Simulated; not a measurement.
All numbers below come from DFT PBE, scalar-relativistic, plane waves, PAW. All cells share a 420 eV cutoff and Γ-centred k meshes spaced at most about 0.3 Å⁻¹ (about 0.25 or finer for metals, 2π included). No spin polarisation.

Each guess is relaxed in cell and atoms at zero pressure, on a coarse mesh first where it starts far from rest and then on a converged one. The steps can't lower the symmetry of the start, but it can rise. Energies are static (0 K, no zero-point motion).

Two unrelaxed guesses for Mg3CdS2:

A.

```cif
data_structure
_symmetry_space_group_name_H-M 'P6mm'
_symmetry_Int_Tables_number 183
_cell_length_a 5.7878
_cell_length_b 5.7878
_cell_length_c 4.2748
_cell_angle_alpha 90.000
_cell_angle_beta 90.000
_cell_angle_gamma 120.000
_cell_volume 124.01
loop_
_atom_site_label
_atom_site_type_symbol
_atom_site_symmetry_multiplicity
_atom_site_Wyckoff_symbol
_atom_site_fract_x
_atom_site_fract_y
_atom_site_fract_z
_atom_site_occupancy
Mg1 Mg 3 c 0.00000 0.50000 0.99502 1
Cd1 Cd 1 a 0.00000 0.00000 0.19263 1
S1 S 2 b 0.66667 0.33333 0.49615 1
```

B.

```cif
data_structure
_symmetry_space_group_name_H-M 'P6/mmm'
_symmetry_Int_Tables_number 191
_cell_length_a 5.8183
_cell_length_b 5.8183
_cell_length_c 4.4772
_cell_angle_alpha 90.000
_cell_angle_beta 90.000
_cell_angle_gamma 120.000
_cell_volume 131.26
loop_
_atom_site_label
_atom_site_type_symbol
_atom_site_symmetry_multiplicity
_atom_site_Wyckoff_symbol
_atom_site_fract_x
_atom_site_fract_y
_atom_site_fract_z
_atom_site_occupancy
Mg1 Mg 3 g 0.00000 0.50000 0.50000 1
Cd1 Cd 1 a 0.00000 0.00000 0.00000 1
S1 S 2 c 0.66667 0.33333 0.00000 1
```

Question: Which guess leads to the lower structure, and by how much?

Answer: A ends lower, by 58 meV/atom. A: P6mm at 20.7 Å³/atom → P6/mmm at 22.1 Å³/atom; B: P6/mmm at 21.9 Å³/atom → P6/mmm at 22.3 Å³/atom. Counting S atoms around Cd and Mg (those within 1.25 times the shortest such distance or 1.15 times the sum of covalent radii, 1.27 where that leaves under three; the shortest distance is added where it exceeds 1.18 times the sum of covalent radii), the end of A has Mg 4, Cd 12 from 4.2 Å and the end of B has Mg 4, Cd 6 from 3.9 Å. End of A. Conventional cell: a = 6.540 Å, c = 3.581 Å. Around Mg lie 4 S at 2.60 Å, 2 Cd at 3.27 Å, 4 Mg at 3.27 Å and 2 Mg at 3.58 Å; around Cd lie 6 Mg at 3.27 Å and 2 Cd at 3.58 Å; S has 6 Mg at 2.60 Å. End of B. Conventional cell: a = 6.676 Å, c = 3.464 Å. Around Mg lie 4 S at 2.59 Å, 6 Mg at 3.34–3.46 Å and 4 Cd at 3.76 Å; around Cd lie 2 Cd at 3.46 Å, 12 Mg at 3.76 Å and 6 S at 3.85 Å; S is surrounded by 6 Mg at 2.59 Å, 2 S at 3.46 Å, 3 S at 3.85 Å and 3 Cd at 3.85 Å.

Ends held by symmetry can be saddle points. Neither end is the lowest form computed: that has space group P-3m1 (No. 164) and lies 237 meV/atom below the better end. Some candidate types were left out of the draw beforehand, so a known form may be missing.
